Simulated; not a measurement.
Theory: DFT PBE, scalar-relativistic, plane waves, PAW, and for the lanthanide a 4f-in-core norm-conserving potential. All cells share a 690 eV cutoff and Γ-centred k meshes spaced at most about 0.3 Å⁻¹ (about 0.25 or finer for metals, 2π included). No spin polarisation.

All energies are static (0 K, no zero-point motion).

Two forms of Ho4S were relaxed alike.

A. Space group R-3m (No. 166), trigonal, a = 3.637 Å, c = 36.345 Å. Around Ho on its first site lie 3 S at 2.72 Å, 9 Ho at 3.59–3.64 Å and 3 Ho at 4.04 Å; Ho on its second site is surrounded by 12 Ho at 3.54–3.64 Å; S is surrounded by 6 Ho at 2.72 Å.

B. Space group P-3m1 (No. 164), trigonal, a = 3.659 Å, c = 11.974 Å. Around Ho on its first site lie 3 S at 2.72 Å, 9 Ho at 3.57–3.66 Å and 3 Ho at 4.04 Å; Ho on its second site is surrounded by 12 Ho at 3.49–3.66 Å; S has 6 Ho at 2.72 Å.

**Question.** Which is lower in energy, and by how much?

**Answer.** B is lower, by 16 meV/atom. A has space group R-3m (No. 166), 27.8 Å³/atom and no gap on its mesh; B has space group P-3m1 (No. 164), 27.8 Å³/atom and no gap. Both come from invented guesses.

The k mesh leaves some 4 meV/atom of noise in the energy of each metallic cell. Cells relaxed within their symmetry can be saddle points.

The lanthanide is trivalent by construction, without f bands, f moments or other valences.
